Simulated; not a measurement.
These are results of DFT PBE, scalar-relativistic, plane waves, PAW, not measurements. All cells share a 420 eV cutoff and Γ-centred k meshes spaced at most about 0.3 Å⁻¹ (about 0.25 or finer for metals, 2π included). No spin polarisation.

These are static total energies at zero pressure.

Question: Which of these relaxed structures of LaNb2N3 is the lowest in energy?
A.

```xyz
6
Lattice="2.7518 -5.2135 0.0000 2.7518 5.2135 0.0000 0.0000 0.0000 3.1949" Properties=species:S:1:pos:R:3 pbc="T T T"
La    0.0000    0.0000    0.0000
Nb    1.3759   -2.6068    1.5974
Nb    1.3759    2.6068    1.5974
N     2.7518   -2.7209    0.0000
N     2.7518    2.7209    0.0000
N     2.7518    0.0000    1.5974
```

B.

```xyz
6
Lattice="3.4835 0.0000 0.0000 0.0000 3.4835 0.0000 0.0000 0.0000 6.6408" Properties=species:S:1:pos:R:3 pbc="T T T"
La    0.0000    0.0000    0.0000
Nb    1.7418    1.7418    4.4603
Nb    1.7418    1.7418    2.1805
N     0.0000    0.0000    4.0464
N     0.0000    0.0000    2.5944
N     1.7418    1.7418    0.0000
```

Answer: A. The other, B, lies 58 meV/atom higher. Forms: A Cmmm; B P4/mmm. Counting N atoms around La and Nb (those within 1.25 times the shortest such distance or 1.15 times the sum of covalent radii; a plus sign parts nearer from farther groups): A has La 2+4, Nb 4; B has La 6, Nb 1+4. B holds N–N pairs (shortest 1.45 Å); in A the shortest N–N distance is 2.76 Å. Both come from invented guesses. The lowest form computed isn't among them: it has space group P6/mmm (No. 191), 13.4 Å³/atom and lies 0.46 eV/atom below the best shown.

Cells relaxed within their symmetry can be saddle points. Some types were kept out of the candidates beforehand, so the set may lack a known form.
